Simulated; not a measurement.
**Na started on a Zn site and an O vacancy, 1.98 Å apart on the ideal sites in wurtzite ZnO, 95 atoms, charge 0**

All numbers come from an electronic-structure code (PAW, plane waves, no spin–orbit coupling) at the single k point (¼, ¼, ¼) without its symmetry partners. The atoms were relaxed with PBEsol in a fixed cell; other functionals are single points on those atoms unless said otherwise. The valence top and gap of the host come from its small cell on a dense mesh, with the band extrema sought between the mesh points, lined up by the mean potential, PBEsol gap 0.70 eV, r²SCAN gap 1.24 eV.

Cell: a = 9.690 Å, b = 11.189 Å, c = 10.429 Å, α = 90.00°, β = 90.00°, γ = 90.00°.

Nearest atoms after relaxation, from the placed atom (for vacancies from the middle of the vacant sites): O at 2.16 Å, O at 2.16 Å, O at 2.16 Å, Zn at 3.23 Å, Zn at 3.23 Å, Zn at 3.24 Å, Zn at 3.25 Å, Zn at 3.25 Å.

Chemical potentials μ are those of reference phases of the elements at zero temperature by the same functional (the usual solids, diamond for C, grey Sn, and the molecules H2, N2, O2, F2, Cl2, Br2 and S8).

| functional | E(defect) − E(host) − Σ nμ + q·E_VBM (eV) | monopole (eV) | alignment (eV) | formation energy at E_F = VBM (eV) | moment (μB) | wall time, shared host |
| --- | --- | --- | --- | --- | --- | --- |
| PBEsol | 4.35 | 0.00 | 0.00 | 4.35 | 1.0 | 6.8 s on NVIDIA GB200 (relaxation) |

Task: Estimate the formation energy and moment that r²SCAN gives on these atoms.

Result: 4.75 eV at E_F = VBM, moment 1.0 μB.

r²SCAN one-electron levels near the gap (the ten most localised at most), from the host's valence top:

| level (eV) | spin | filling | atoms sharing it | element of the atom with most weight |
| --- | --- | --- | --- | --- |
| -0.23 | up | 1.00 | 43.3 | spread |
| -0.22 | down | 1.00 | 42.5 | spread |
| -0.14 | up | 1.00 | 60.8 | spread |
| -0.13 | down | 1.00 | 59.9 | spread |
| -0.01 | down | 1.00 | 42.5 | spread |
| -0.01 | up | 1.00 | 42.7 | spread |
| 0.93 | up | 1.00 | 13.1 | Zn |

The charge may sit partly in a band of the host, at the cell's one k point and not at the band edge; then the formation energy is too high and the charge correction doesn't apply as it stands.

All elements are taken at their own reference at once; growth conditions shift these energies, within the limits that competing phases set.

One k point and a cell of this size can leave errors of several tenths of an eV in such numbers.
